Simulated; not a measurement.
**Is this MgZn3O4 structure stable?**

The cell was found from a structure generator's guess, not taken from experiment.

All numbers below come from DFT PBE, scalar-relativistic, plane waves, PAW. Settings of the last relaxation (8-atom cell): 420 eV, 6×6×6 k points, Gaussian smearing of 0.02 eV, no spin polarisation.

```
Mg Zn O
1.0
     4.61300    0.00000    0.00000
     0.00000    4.61300    0.00000
     0.00000    0.00000    4.61300
Mg Zn O
1 3 4
Cartesian
  2.3065 2.3065 2.3065
  2.3065 0.0000 0.0000
  0.0000 0.0000 2.3065
  0.0000 2.3065 0.0000
  1.1610 3.4520 1.1610
  1.1610 1.1610 3.4520
  3.4520 3.4520 3.4520
  3.4520 1.1610 1.1610
```

The zero of energy is the elements' standard structures at the same level (O₂ as a molecule); no fitted shifts are applied.

**Question.** These tests were run: energy against the elements; random kick, then relaxation without symmetry; phonons on a 2×2×2 q mesh; elastic tensor. What do they show?

**Answer.**

```tsv
test	result
energy against the elements	−1.718 eV/atom
random kick, then relaxation without symmetry	returns
phonons on a 2×2×2 q mesh	no imaginary mode on the mesh
elastic tensor	least eigenvalue 42 GPa
```

It fails none of these tests. Other phases of the system weren't compared here, so this isn't yet thermodynamic stability.

The kick test ran on a coarse mesh. The run for the phonons used a 6×6×6 k mesh. The run for the elastic tensor used a 6×6×6 k mesh.

Wall-clock times, where recorded: PBE single point (8 atoms), 7.9 s; PBE cell relaxation (8 atoms), 69 s; PBE elastic-constant run (8 atoms), 16 min; PBE phonon run, 33 min. They ran on one thread of Intel Xeon at 2.5 GHz (Skylake/Cascade Lake). Each time covers all that its run computed. The hosts were shared with other jobs. The program was a development build.
